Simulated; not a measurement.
Computed with DFT PBE, scalar-relativistic, plane waves, PAW. Settings: cutoff 420 eV, Γ-centred meshes spaced at most about 0.3 Å⁻¹, and about 0.25 Å⁻¹ or finer for metals (2π included), Gaussian smearing. No spin polarisation in the final relaxations.

Each of these unrelaxed guesses is relaxed in cell and atoms within its symmetry. A guess keeps its type if space group and coordination stay and the shape of the cell changes little (axis ratios within about 15 %, angles within 6°); the volume may change.

1. Al2V3N5 (collinear spin from parallel moments)

```
CELL_PARAMETERS angstrom
1.63782 0.94560 13.37275
-1.63782 0.94560 13.37275
0.00000 -1.89119 13.37275
ATOMIC_POSITIONS crystal
Al 0.30000 0.30000 0.30000
Al 0.70000 0.70000 0.70000
V 0.90000 0.90000 0.90000
V 0.50000 0.50000 0.50000
V 0.10000 0.10000 0.10000
N 0.60000 0.60000 0.60000
N 0.20000 0.20000 0.20000
N 0.80000 0.80000 0.80000
N 0.40000 0.40000 0.40000
N 0.00000 0.00000 0.00000
```

2. Cd5Te2Se3

```
CELL_PARAMETERS angstrom
2.13148 1.23061 17.40345
-2.13148 1.23061 17.40345
0.00000 -2.46122 17.40345
ATOMIC_POSITIONS crystal
Cd 0.00000 0.00000 0.00000
Cd 0.40000 0.40000 0.40000
Cd 0.80000 0.80000 0.80000
Cd 0.20000 0.20000 0.20000
Cd 0.60000 0.60000 0.60000
Te 0.45000 0.45000 0.45000
Te 0.85000 0.85000 0.85000
Se 0.05000 0.05000 0.05000
Se 0.25000 0.25000 0.25000
Se 0.65000 0.65000 0.65000
```

3. AgOsO3 (collinear spin from parallel moments)

```
CELL_PARAMETERS angstrom
5.46331 0.00000 0.00000
-2.73166 4.73137 0.00000
0.00000 0.00000 4.58918
ATOMIC_POSITIONS crystal
Ag 0.33333 0.66667 0.75000
Ag 0.66667 0.33333 0.25000
Os 0.00000 0.00000 0.00000
Os 0.00000 0.00000 0.50000
O 0.83333 0.66667 0.75000
O 0.33333 0.16667 0.75000
O 0.83333 0.16667 0.75000
O 0.16667 0.33333 0.25000
O 0.66667 0.83333 0.25000
O 0.16667 0.83333 0.25000
```

4. HfO3

```
CELL_PARAMETERS angstrom
2.51259 0.00000 0.00000
-1.25629 2.17597 0.00000
0.00000 0.00000 7.71424
ATOMIC_POSITIONS crystal
Hf 0.00000 0.00000 0.00000
O 0.00000 0.00000 0.50000
O 0.33333 0.66667 0.25319
O 0.33333 0.66667 0.74681
```

5. YPdF

```
CELL_PARAMETERS angstrom
3.57715 0.00000 0.00000
0.00000 2.70407 2.53644
0.00000 -2.70407 2.53644
ATOMIC_POSITIONS crystal
Y 0.00000 0.97146 0.97146
Pd 0.00000 0.49169 0.49169
F 0.50000 0.53685 0.53685
```

Q: Which guesses survive the relaxation?

A: Guesses 1, 2 and 3 keep their type.

```tsv
guess	kept	start group	end group	V start (Å³/atom)	V end	b/a and c/a, end over start	nearest neighbours start	nearest neighbours end
1	yes	R-3m	R-3m	12.4	8.6	1.00, 1.01	Al 6, N 6, V 6	Al 6, N 6, V 6
2	yes	R3m	R3m	27.4	32.2	1.00, 1.00	Cd 4, Se 4, Te 4	Cd 4, Se 4, Te 4
3	yes	P6_3/mmc	P6_3/mmc	11.9	14.0	1.00, 1.11	Ag 12, O 2, Os 6	Ag 12, O 2, Os 6
4	no	P-6m2	P-6m2	10.5	12.9	1.00, 0.34	Hf 12, O 12	Hf 2, O 1/2
5	no	Amm2	P4/mmm	16.4	23.6	-	F 2, Pd 2, Y 4	F 2, Pd 4, Y 2
```

Neighbours count within 15 % of an atom's shortest distance; end groups are read at 0.02 Å (0.05 Å in metals).

Spin–orbit coupling, which can matter for Hf, Os and Te, is left out. Trial moments died out on the coarse mesh in Al2V3N5 R-3m; another magnetic start might hold. Cells relaxed within their symmetry can be saddle points.

In counts of neighbours, a slash parts the counts of unlike sites.

Wall-clock times, where recorded: PBE single point (10 atoms), 40 s on 4 threads; PBE cell relaxation (5 runs, 3 to 10 atoms), 2.3 to 24 min each on 1 to 4 threads. They ran on AMD EPYC (Zen 3) or Intel Xeon at 2.5 GHz (Skylake/Cascade Lake). Launch command of the longest: `dft run input.yaml --threads 4 --pin off --max-ram 8192MiB --backend cpu --events-out ev --progress --plain --runs-dir out`. Each time covers all that its run computed. The hosts were shared, so the times are rough. The program was a development build.
